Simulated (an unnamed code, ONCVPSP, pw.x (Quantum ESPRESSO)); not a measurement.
**From atom to crystal: ONCV potential for Os**

```
Element                 : osmium
Generator               : ONCVPSP 4.0.1.1 (patched build)
Type                    : optimised norm-conserving Vanderbilt (ONCV)
Functional              : PBE
Relativity              : scalar-relativistic
Frozen core             : [Kr] 4d10 4f14
Valence charge          : 16
Reference configuration : 5s2 5p6 5d6 6s2
Partial waves           : 5s+6s: rc 1.56 bohr, ncon 3, nbas 7, qcut 7.7 1/bohr, 2 projectors; 5p: rc 1.66 bohr, ncon 4, nbas 8, qcut 6.8 1/bohr, 2 projectors, debl 0.7 Ha; 5d: rc 2.54 bohr, ncon 4, nbas 9, qcut 5.7 1/bohr, 1 projector
Local potential         : polynomial inside 1.44 bohr (lpopt 5, dvloc0 6 Ha)
Core correction         : Teter function, fcfact 1.75, rcfact 1.35
```

In the p channel the program set the typed energies aside and used -1.868, 0.250 Ha.

Crystal test: bcc Os in pw.x 7.5, no spin, 15³ k-points, Fermi–Dirac smearing 0.01 Ry, cutoffs 60/240 Ry. The lattice is a test structure that the element need not adopt, and mesh and smearing are coarse.

pw.x input:

```
&control
  calculation='scf', prefix='x', pseudo_dir='./', outdir='./tmp', tstress=.true., disk_io='none'
/
&system
  ibrav=0, nat=1, ntyp=1, ecutwfc=60, ecutrho=240, nbnd=16,
  occupations='smearing', smearing='fd', degauss=0.01
/
&electrons
  conv_thr=1e-09, mixing_beta=0.4, electron_maxstep=70
/
ATOMIC_SPECIES
Os 1.0 Os.UPF
CELL_PARAMETERS angstrom
  -1.54647133 1.54647133 1.54647133
  1.54647133 -1.54647133 1.54647133
  1.54647133 1.54647133 -1.54647133
ATOMIC_POSITIONS crystal
Os 0.0000 0.0000 0.0000
K_POINTS automatic
15 15 15 0 0 0
```

```bash
pw.x < Os.scf.in > Os.scf.out
```

Q: How does the run end?

A: It converges; the pressure is -0.43 GPa against -0.02 GPa from all-electron LAPW.  The log shows:

```
     number of electrons       =        16.00
     number of Kohn-Sham states=           16
     kinetic-energy cutoff     =      60.0000  Ry
     charge density cutoff     =     240.0000  Ry
     scf convergence threshold =      1.0E-09
     Exchange-correlation= PBE
     number of k points=   120  Fermi-Dirac smearing, width (Ry)=  0.0100
     iteration #  1     ecut=    60.00 Ry     beta= 0.40
     total energy              =    -187.62791893 Ry
     estimated scf accuracy    <       0.02244672 Ry
     iteration #  2     ecut=    60.00 Ry     beta= 0.40
     total energy              =    -187.62914791 Ry
     estimated scf accuracy    <       0.00258703 Ry
     iteration #  3     ecut=    60.00 Ry     beta= 0.40
     total energy              =    -187.62944986 Ry
     estimated scf accuracy    <       0.00020765 Ry
     iteration #  4     ecut=    60.00 Ry     beta= 0.40
     total energy              =    -187.62945676 Ry
     estimated scf accuracy    <       0.00000160 Ry
     iteration #  5     ecut=    60.00 Ry     beta= 0.40
     total energy              =    -187.62945711 Ry
     estimated scf accuracy    <       0.00000014 Ry
     iteration #  6     ecut=    60.00 Ry     beta= 0.40
     total energy              =    -187.62945712 Ry
     estimated scf accuracy    <          3.2E-09 Ry
     iteration #  7     ecut=    60.00 Ry     beta= 0.40
     the Fermi energy is    24.9481 ev
!    total energy              =    -187.62945712 Ry
     estimated scf accuracy    <          2.6E-10 Ry
     smearing contrib. (-TS)   =      -0.00627957 Ry
     The total energy is F=E-TS. E is the sum of the following terms:
     one-electron contribution =     -26.88554656 Ry
     hartree contribution      =      23.43862135 Ry
     xc contribution           =     -24.77961866 Ry
     ewald contribution        =    -159.39663368 Ry
     convergence has been achieved in   7 iterations
          total   stress  (Ry/bohr**3)                   (kbar)     P=       -4.28
     Message from routine punch:
     Nothing written, as per user request (disk_io='none')
```

One of the runs behind this, made with ONCVPSP, took 4.1 s of wall time on one thread of Arm Neoverse V2. Launch command: `oncvpsp.x < Os.dat > Os.out`. The host was shared, so the time is rough.
